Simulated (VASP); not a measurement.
Si8H: relaxation of the atoms with PBE

The system is Si8H, a slab with vacuum.

```
Si H
1.0
     3.86690    0.00000    0.00000
    -1.93345    3.34883    0.00000
     0.00000    0.00000   33.73461
Si H
8 1
Direct
  0.00000 0.00000 0.37015
  0.66667 0.33333 0.39354
  0.66667 0.33333 0.46374
  0.33333 0.66667 0.48714
  0.33333 0.66667 0.55733
  0.00000 0.00000 0.58073
  0.00000 0.00000 0.65092
  0.66667 0.33333 0.67432
  0.00000 0.00000 0.32568
```

The cell was built by a generator and needn't be a form met in nature.

| Quantity | Value |
| --- | --- |
| Program | VASP 6.6.1 |
| Task | relaxation of the atoms |
| Functional | PBE |
| Potentials or basis | VASP PAW PBE potentials, release 64 (Si, H) |
| Cutoff | 520 eV |
| k mesh | 10 × 10 × 1 |
| Occupations | gaussian, width 0.05 eV |
| Spin | no spin polarisation |
| Dipole correction | yes |
| Further INCAR settings | ALGO = Fast; EDIFF = 1e-07; IBRION = 2; EDIFFG = -0.02; NSW = 90 |

| Item | Value |
| --- | --- |
| Energy gained by relaxing | 7.0 meV/atom |
| Ionic steps | 19 |
| Band gap on the k mesh | none (metal or under the smearing width) |

The path:
```csv
step,energy change (eV),largest force (eV/Å),pressure (GPa)
1,0.0000,0.7775,-0.17
2,-0.0408,0.4050,-0.14
3,-0.0447,0.2983,-0.13
4,-0.0542,0.1861,-0.05
5,-0.0542,0.2171,-0.05
6,-0.0586,0.0877,-0.03
7,-0.0589,0.0946,-0.02
8,-0.0601,0.0626,0.00
9,-0.0605,0.0893,0.02
10,-0.0615,0.0542,0.04
11,-0.0619,0.0617,0.05
12,-0.0624,0.0339,0.07
13,-0.0625,0.0524,0.08
14,-0.0629,0.0415,0.11
15,-0.0630,0.0512,0.12
16,-0.0632,0.0557,0.14
17,-0.0632,0.0484,0.13
18,-0.0632,0.0383,0.16
19,-0.0633,0.0020,0.15
```

Final structure:
```
CELL_PARAMETERS angstrom
3.86690 0.00000 0.00000
-1.93345 3.34883 0.00000
0.00000 0.00000 33.73461
ATOMIC_POSITIONS crystal
Si 0.00000 0.00000 0.37137
Si 0.66667 0.33333 0.39392
Si 0.66667 0.33333 0.46403
Si 0.33333 0.66667 0.48740
Si 0.33333 0.66667 0.55779
Si 0.00000 0.00000 0.58074
Si 0.00000 0.00000 0.65148
Si 0.66667 0.33333 0.67003
H 0.00000 0.00000 0.32678
```

Levels at points of the mesh, in eV from the Fermi level:
```csv
k point,band 13,band 14,band 15,band 16,band 17,band 18,band 19,band 20
"(0.00, 0.00, 0.00)",-0.77,-0.77,-0.41,-0.41,0.39,1.29,1.58,1.97
"(0.50, 0.00, 0.00)",-2.62,-2.21,-2.10,-1.62,-0.21,0.63,1.01,1.35
```

Run time: 14 min on 2 MPI ranks on Intel(R) Xeon(R) 6975P-C (Granite Rapids), on a shared host, peak memory 0.61 GiB a rank.
